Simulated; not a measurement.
A free-standing GeS-type puckered monolayer of PbS (it has left that coordination) at its r2SCAN geometry, run at 4 levels of theory. All values are calculated for a non-magnetic cell, which may be hypothetical.

The LDA input:
```yaml
crystal:
  lattice:
    - [4.2169521042, 0.0, 0.0]
    - [0.0, 4.2158818309, 0.0]
    - [0.0, 0.0, 28.8670375036]
  atoms:
    - { symbol: Pb, position: [0.0511194342, 0.0, 0.3786677075] }
    - { symbol: S, position: [0.5488805658, 0.5, 0.3716141771] }
    - { symbol: Pb, position: [0.5511194342, 0.5, 0.2795224513] }
    - { symbol: S, position: [0.0488805658, 0.0, 0.2865759817] }
  periodic: [true, true, false]
kpoints:
  mp_grid: { grid: [6, 6, 1] }
  band_path:
    path:
      - [0.0, 0.0, 0.0]
      - [0.5, 0.0, 0.0]
      - [0.5, 0.5, 0.0]
      - [0.0, 0.5, 0.0]
      - [0.40625, 0.0, 0.0]
      - [0.0, 0.421875, 0.0]
      - [0.0, 0.4, 0.0]
    npoints: 1
hamiltonian:
  xc: lda
scf:
  occupations: { method: fixed }
  n_extra_bands: 5
output:
  forces: true
  stress: true
  eigenvalues: true
```

Main results, then, where recorded, the levels near the gap in eV from the Fermi energy (columns number the bands from 0), one row a point of the path (Γ, X, S, Y, Γ–X (0.81), Y–Γ (0.16), Y–Γ (0.20)):
```
Crystal: 4 atoms, lattice volume = 513.203 Å³
Symmetry: 4 space group operations
Space group: Pmn21 (ITA 31)
```
```
Basis set: ecut = 420 eV, 9933 PW (Γ)
k-points: 16 of 36 (time reversal used)
SCF converged after 7 iterations
Free energy (F): -24945.314876 eV
Fermi energy:    -4.897600 eV
--- Forces (eV/Å), atoms counted from 1 ---
  atom   1  Pb      0.00143      0.00000    -0.29758
  atom   2  S     -0.00141      0.00000    -0.08230
  atom   3  Pb      0.00143      0.00000      0.29758
  atom   4  S     -0.00141      0.00000      0.08230
--- 2D stress c σ (N/m, compression-positive) ---
       -2.202749       0.000000       0.000000
        0.000000      -2.197062       0.000000
        0.000000       0.000000       0.000000
  P = ½ c Tr σ = -2.1999 N/m
```
```tsv
band_16	band_17	band_18	band_19	band_20	band_21	band_22
-2.405	-1.244	-1.242	-0.045	2.009	4.199	4.911
-0.914	-0.914	-0.113	-0.113	2.009	2.009	3.040
-2.637	-2.637	-1.305	-1.305	4.233	4.233	5.061
-0.915	-0.915	-0.114	-0.114	2.007	2.007	3.038
-1.271	-0.741	-0.496	0.166	1.763	2.657	2.968
-1.206	-0.753	-0.452	0.154	1.750	2.542	2.945
-1.300	-0.739	-0.510	0.164	1.772	2.698	2.978
```

With LDA the valence top lies at Γ–X (0.81 of the way from Γ) and the conduction bottom at Y–Γ (0.16 of the way from Y), 1.58 eV higher; the smallest vertical gap, at Y–Γ (0.16 of the way from Y), is 1.60 eV. Least and direct gap differ so little that the kind isn't settled. The lowest empty level at Γ–X (0.81 of the way from Γ) lies only 13 meV higher, so the place of the conduction bottom isn't settled.

Task: In the first input these blocks are replaced (the band path and keys that only write files left aside):
```yaml
hamiltonian:
  xc: r2scan
```
What comes out?

Result:
```
Basis set: ecut = 500 eV, 13017 PW (Γ)
k-points: 16 of 36 (time reversal used)
SCF converged after 7 iterations
Free energy (F): -25655.699817 eV
Fermi energy:    -4.796276 eV
--- Forces (eV/Å), atoms counted from 1 ---
  atom   1  Pb    -0.00021      0.00000    -0.00020
  atom   2  S       0.00021      0.00000    -0.00001
  atom   3  Pb    -0.00021      0.00000      0.00020
  atom   4  S       0.00021      0.00000      0.00001
--- 2D stress c σ (N/m, compression-positive) ---
       -0.004698       0.000000       0.000000
        0.000000       0.000760       0.000000
        0.000000       0.000000       0.000000
  P = ½ c Tr σ = -0.0020 N/m
```
```tsv
band_16	band_17	band_18	band_19	band_20	band_21	band_22
-2.497	-1.330	-1.328	-0.095	2.395	4.537	5.119
-1.016	-1.016	-0.066	-0.066	2.496	2.496	3.490
-2.686	-2.686	-1.398	-1.398	4.663	4.663	5.579
-1.017	-1.017	-0.068	-0.068	2.494	2.494	3.488
-1.363	-0.850	-0.440	0.162	2.286	3.144	3.425
-1.299	-0.863	-0.392	0.155	2.270	3.022	3.401
-1.390	-0.848	-0.458	0.159	2.295	3.188	3.435
```
r2SCAN gives an indirect gap of 2.11 eV, from Γ–X (0.81 of the way from Γ) to Y–Γ (0.16 of the way from Y); the least direct gap is 2.12 eV at Y–Γ (0.16 of the way from Y). Least and direct gap differ so little that the kind isn't settled. The lowest empty level at Γ–X (0.81 of the way from Γ) lies only 16 meV higher, so the place of the conduction bottom isn't settled. The mean stress is close to zero (0.00 N/m).

HSE06. Against the first input these blocks differ (the band path and keys that only write files left aside):
```yaml
kpoints:
  mp_grid: { grid: [4, 4, 1] }
hamiltonian:
  xc: hse06
```

```
Basis set: ecut = 420 eV, 9933 PW (Γ)
k-points: 9 of 16 (time reversal used)
Exchange kernel: α = 0.2500, screened, ω = 0.2079 Å⁻¹, Wigner–Seitz truncation, v(0) = 1041.5649 eV·Å³, q-mesh 4×4×1
hybrid outer 1: dexx = +1.199e-2 eV, tail = 2.84e-5 eV
hybrid outer 2: dexx = +4.173e-7 eV, tail = 1.01e-8 eV, Δε = 2.57e-3 eV, ΔF = 1.22e-2 eV/Å
hybrid outer 3: dexx = +1.526e-10 eV, tail = 1.61e-10 eV, Δε = 1.35e-5 eV, ΔF = 5.33e-5 eV/Å
hybrid SCF converged: 3 outer / 15 inner (+4 warm-up)
Free energy (F): -25627.203672 eV
Fermi energy:    -5.058962 eV
--- Forces (eV/Å), atoms counted from 1 ---
  atom   1  Pb      0.00089      0.00000    -0.09173
  atom   2  S     -0.00089      0.00000    -0.06460
  atom   3  Pb      0.00089      0.00000      0.09173
  atom   4  S     -0.00089      0.00000      0.06460
--- 2D stress c σ (N/m, compression-positive) ---
       -0.171980       0.000000       0.000000
        0.000000      -0.166016       0.000000
        0.000000       0.000000       0.000000
  P = ½ c Tr σ = -0.1690 N/m
```
```tsv
band_16	band_17	band_18	band_19	band_20	band_21	band_22
-2.678	-1.422	-1.420	-0.086	2.753	4.619	5.293
-1.096	-1.096	0.000	0.000	2.827	2.827	3.934
-2.882	-2.882	-1.463	-1.463	5.160	5.160	6.069
-1.097	-1.097	-0.001	-0.001	2.825	2.825	3.932
-1.462	-0.920	-0.401	0.232	2.613	3.507	3.868
-1.394	-0.934	-0.348	0.226	2.595	3.380	3.843
-1.491	-0.918	-0.421	0.228	2.623	3.552	3.879
```

The HSE06 gap is indirect, 2.36 eV (Γ–X (0.81 of the way from Γ) to Y–Γ (0.16 of the way from Y)), below the direct gap of 2.37 eV at Y–Γ (0.16 of the way from Y). Least and direct gap differ so little that the kind isn't settled. The lowest empty level at Γ–X (0.81 of the way from Γ) lies only 18 meV higher, so the place of the conduction bottom isn't settled. The mean stress, -0.2 N/m, is small, and the program warns that its thresholds are loose for a hybrid's stress.

Task: In the first input these blocks are replaced (the band path and keys that only write files left aside):
```yaml
kpoints:
  mp_grid: { grid: [4, 4, 1] }
hamiltonian:
  xc: pbe0
```
What comes out?

Result:
```
Basis set: ecut = 420 eV, 9933 PW (Γ)
k-points: 9 of 16 (time reversal used)
hybrid outer 1: dexx = +2.001e-2 eV, tail = 4.62e-5 eV
hybrid outer 2: dexx = +1.077e-6 eV, tail = 1.38e-8 eV, Δε = 3.45e-3 eV, ΔF = 1.50e-2 eV/Å
hybrid outer 3: dexx = +2.456e-10 eV, tail = 1.96e-10 eV, Δε = 1.58e-5 eV, ΔF = 9.96e-5 eV/Å
hybrid SCF converged: 3 outer / 15 inner (+4 warm-up)
Free energy (F): -25621.492911 eV
Fermi energy:    -5.384867 eV
--- Forces (eV/Å), atoms counted from 1 ---
  atom   1  Pb      0.00129      0.00000    -0.09818
  atom   2  S     -0.00129      0.00000    -0.07982
  atom   3  Pb      0.00129      0.00000      0.09818
  atom   4  S     -0.00129      0.00000      0.07982
--- 2D stress c σ (N/m, compression-positive) ---
       -0.159095       0.000000       0.000000
        0.000000      -0.153151       0.000000
        0.000000       0.000000       0.000000
  P = ½ c Tr σ = -0.1561 N/m
```
```tsv
band_16	band_17	band_18	band_19	band_20	band_21	band_22
-2.745	-1.477	-1.476	-0.120	3.416	5.179	5.700
-1.122	-1.122	0.000	0.000	3.469	3.469	4.595
-2.965	-2.965	-1.509	-1.509	5.850	5.850	6.779
-1.123	-1.123	-0.001	-0.001	3.467	3.467	4.592
-1.499	-0.940	-0.432	0.266	3.219	4.185	4.521
-1.429	-0.954	-0.375	0.257	3.205	4.053	4.496
-1.529	-0.938	-0.452	0.263	3.228	4.233	4.532
```
With PBE0 the valence top lies at Γ–X (0.81 of the way from Γ) and the conduction bottom at Y–Γ (0.16 of the way from Y), 2.94 eV higher; the smallest vertical gap, at Y–Γ (0.16 of the way from Y), is 2.95 eV. Least and direct gap differ so little that the kind isn't settled. The lowest empty level at Γ–X (0.81 of the way from Γ) lies only 14 meV higher, so the place of the conduction bottom isn't settled. The mean stress, -0.2 N/m, is small, and the program warns that its thresholds are loose for a hybrid's stress.

The hybrids run on coarser meshes, which limits their stresses and small splittings of levels.

Totals of different functionals can't be compared.

Spin-orbit coupling is left out; in compounds of Pb, Bi, Tl or Hg it can lower a gap by up to about 1 eV, split its edges or invert the bands.

Wall times with 4 atoms in the input: LDA single point, 7.9 s; PBE band structure, 12 s; r2SCAN single point, 19 s; PBE relaxation, 45 s; r2SCAN relaxation, 79 s; HSE06 single point, 6.7 min; PBE0 single point, 6.8 min. They ran on 4 threads of Arm Neoverse V2. Launch command: `dft run input.yaml --threads 4 --pin off --max-ram 5529MiB --backend cpu --events-out ev --progress --plain --runs-dir out`. The times give a sense of scale, and aren't a controlled comparison. The hosts were shared with other jobs. The program was a development build.
